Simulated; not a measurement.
Theory: DFT PBE, scalar-relativistic, plane waves, PAW. Settings: cutoff 420 eV, Γ-centred meshes spaced at most about 0.3 Å⁻¹ (2π included), Gaussian smearing. No spin polarisation.

Temperature and zero-point effects are left out.

Two relaxed structures of LiZnF₃:

1.

```xyz
10
Lattice="2.5966 1.4991 4.7828 -2.5966 1.4991 4.7828 0.0000 -2.9982 4.7828" Properties=species:S:1:pos:R:3 pbc="T T T"
Li    0.0000    0.0000    4.2352
Li    0.0000    0.0000   10.1132
Zn    0.0000    0.0000    7.1742
Zn    0.0000    0.0000    0.0000
F     0.8527   -1.3734    8.4667
F     0.7630    1.4252    8.4667
F     1.6157    0.0518    5.8818
F    -1.6157   -0.0518    8.4667
F    -0.8527    1.3734    5.8818
F    -0.7630   -1.4252    5.8818
```

2.

```xyz
5
Lattice="-1.8993 1.8993 5.2301 1.8993 -1.8993 5.2301 1.8993 1.8993 -5.2301" Properties=species:S:1:pos:R:3 pbc="T T T"
Li    0.0000    0.0000    7.9631
Zn    0.0000    0.0000    4.3274
F     1.8993    0.0000    3.5491
F     0.0000    1.8993    3.5491
F     0.0000    0.0000    6.1837
```

Question: Which form is favoured at zero pressure, and by what margin per atom?

Answer: Cell 1 is lower, by 32 meV/atom. Cell 1 has space group R-3 (No. 148), 11.2 Å³/atom and a gap of 4.28 eV on its mesh; cell 2 has space group I4mm (No. 107), 15.1 Å³/atom and a gap of 4.55 eV. Counting F atoms around Li and Zn (those within 1.25 times the shortest such distance or 1.15 times the sum of covalent radii; a plus sign parts nearer from farther groups), cell 1 has Li 3+3, Zn 6 and cell 2 has Li 1+4, Zn 1+4. The denser one is the lower, and pressure would at first widen the difference. In cell 1, Li has 3 F at 1.92 Å and 3 F at 2.31 Å; Zn on its first site has 6 F at 2.07 Å; F is surrounded by 1 Li at 1.92 Å, 2 Zn at 2.07 Å and 1 Li at 2.31 Å; 1 more site not described. In cell 2, Li has 1 F at 1.78 Å and 4 F at 2.07 Å; Zn is surrounded by 1 F at 1.86 Å and 4 F at 2.05 Å; around F on a site of symmetry 2mm lie 2 Zn at 2.05 Å and 2 Li at 2.07 Å; 1 more site not described. Origin: cell 1, invented, then shaken at random and relaxed again; cell 2, invented.

Kohn–Sham gaps at this level usually fall short of measured ones. Cells relaxed within their symmetry can be saddle points.
